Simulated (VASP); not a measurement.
# CdTe: single point with PBE+D3(BJ)

The system is CdTe, a slab with vacuum.

```xyz
2
Lattice="4.7857 0.0000 0.0000 -2.3928 4.1445 0.0000 0.0000 0.0000 28.0000" Properties=species:S:1:pos:R:3 pbc="T T T"
Cd    0.0000    2.7630   14.2820
Te    2.3928    1.3815   13.7180
```

The cell was built by a generator and needn't be a form met in nature.

| Item | Value |
| --- | --- |
| Program | VASP 6.6.1 |
| Task | single point |
| Functional | PBE |
| Dispersion | D3(BJ) |
| Potentials or basis | VASP PAW PBE potentials, release 64 (Cd, Te) |
| Cutoff | 520 eV |
| k mesh | 6 × 6 × 1 |
| Occupations | gaussian, width 0.1 eV |
| Spin | no spin polarisation |
| Dipole correction | yes |
| Further INCAR settings | ALGO = Normal; EDIFF = 1e-06; NBANDS = 16 |

```yaml
Largest_force: 0.141 eV/Å
Band_gap_on_the_k_mesh: 1.13 eV, direct
Dispersion_energy_per_atom: -0.142 eV
```

Forces on the atoms (eV/Å):
```
Cd   0.000  0.000 -0.141
Te   0.000  0.000  0.141
```

Levels at points of the mesh, in eV from the valence-band top:
| k point | band 5 | band 6 | band 7 | band 8 | band 9 | band 10 | band 11 | band 12 | band 13 | band 14 |
| --- | --- | --- | --- | --- | --- | --- | --- | --- | --- | --- |
| (0.00, 0.00, 0.00) | -7.65 | -7.51 | -1.20 | 0.00 | 0.00 | 1.13 | 4.12 | 5.18 | 5.34 | 5.34 |
| (0.50, 0.00, 0.00) | -7.64 | -7.26 | -3.42 | -0.95 | -0.24 | 2.47 | 3.66 | 6.20 | 6.79 | 7.25 |

It took 2.4 min on 1 thread of AMD EPYC 7R13 Processor (Zen 3) (shared host), peak memory 0.57 GiB.

Caveat: spin-orbit coupling is left out, which moves the levels of the heavy elements. A hybrid or GW would open this gap; PBE tends to underestimate it.
